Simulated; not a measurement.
Level of theory: DFT PBE, scalar-relativistic, plane waves, PAW. All cells share a 420 eV cutoff and Γ-centred k meshes spaced at most about 0.3 Å⁻¹ (about 0.25 or finer for metals, 2π included). No spin polarisation.

These are static total energies at zero pressure.

Question: Order these relaxed structures of Hf3TiO3 by energy, lowest first, with the energy over the lowest of them.
A.

```
CELL_PARAMETERS angstrom
4.46831 0.00000 0.00000
0.00000 4.46831 0.00000
0.00000 0.00000 4.50945
ATOMIC_POSITIONS crystal
Hf 0.00000 0.50000 0.50000
Hf 0.50000 0.50000 0.00000
Hf 0.50000 0.00000 0.50000
Ti 0.00000 0.00000 0.00000
O 0.00000 0.50000 0.00000
O 0.50000 0.50000 0.50000
O 0.50000 0.00000 0.00000
```

B.

```
CELL_PARAMETERS angstrom
4.48143 0.00000 0.00000
0.00000 4.48143 0.00000
0.00000 0.00000 4.48143
ATOMIC_POSITIONS crystal
Hf 0.00000 0.50000 0.50000
Hf 0.50000 0.00000 0.50000
Hf 0.50000 0.50000 0.00000
Ti 0.00000 0.00000 0.00000
O 0.50000 0.00000 0.00000
O 0.00000 0.50000 0.00000
O 0.00000 0.00000 0.50000
```

Answer: B (0 meV/atom), A (42 meV/atom). Forms: B Pm-3m; A P4/mmm. Counting O atoms around Hf and Ti (those within 1.25 times the shortest such distance or 1.15 times the sum of covalent radii, 1.27 where that leaves under three; a slash parts the counts of unlike sites): B has Hf 4, Ti 6; A has Hf 4/6, Ti 4. Both come from invented guesses. The lowest form computed isn't among them: it has space group P4mm (No. 99), 13.5 Å³/atom and lies 85 meV/atom below the best shown.

Spin–orbit coupling, which can matter for Hf, is left out. A magnetic state wasn't ruled out in cells without spin, among them Pm-3m, P4/mmm. Cells relaxed within their symmetry can be saddle points. Some structure types and database cells were kept out of the candidates from the start, so a known form may be missing.
